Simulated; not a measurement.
Level of theory: DFT, PBEsol, scalar-relativistic, collinear spin; plane waves to 420 eV with PAW datasets, 10×10×6 k-mesh, Gaussian smearing of 0.05 eV. The datasets are the program's generated set soft_2.

A compound VX2 has these computed properties.

- Space group: P-3m1 (No. 164)
- Conventional cell: a = 3.394 Å, b = 3.394 Å, c = 6.305 Å, α = 90.00°, β = 90.00°, γ = 120.00°
- Volume: 20.97 Å³/atom
- Band gap: zero (metallic)
- Density of states at the Fermi level: 0.72 states/(eV·atom)
- Magnetic state: non-magnetic (the starting moments died out)
- Site spin moments: none
- Formation energy from the elements (0 K, uncorrected): 0.03 eV/atom (unstable against the elements)
- Bulk modulus (Birch–Murnaghan): 82 GPa
- Pressure derivative B0′: 5.5

Sites: V on 1a, X on 2d.

Task: Which element is X?
A. Sn
B. I
C. Te
D. Sb

Result: D. X is Sb, so the compound is VSb2.

This is a trial structure; measured cells of the compound in the Crystallography Open Database are in space group I4/mcm.

For elements this heavy, spin–orbit coupling would shift levels and gaps; it isn't included here. The starting moments died out; a magnetic state reached from other starts isn't excluded.

Run times: 5 of the runs behind this (inputs of 3 atoms) took 15 to 28 s of wall time each (median 27 s), on 4 threads (processor not recorded). The program was a development build.
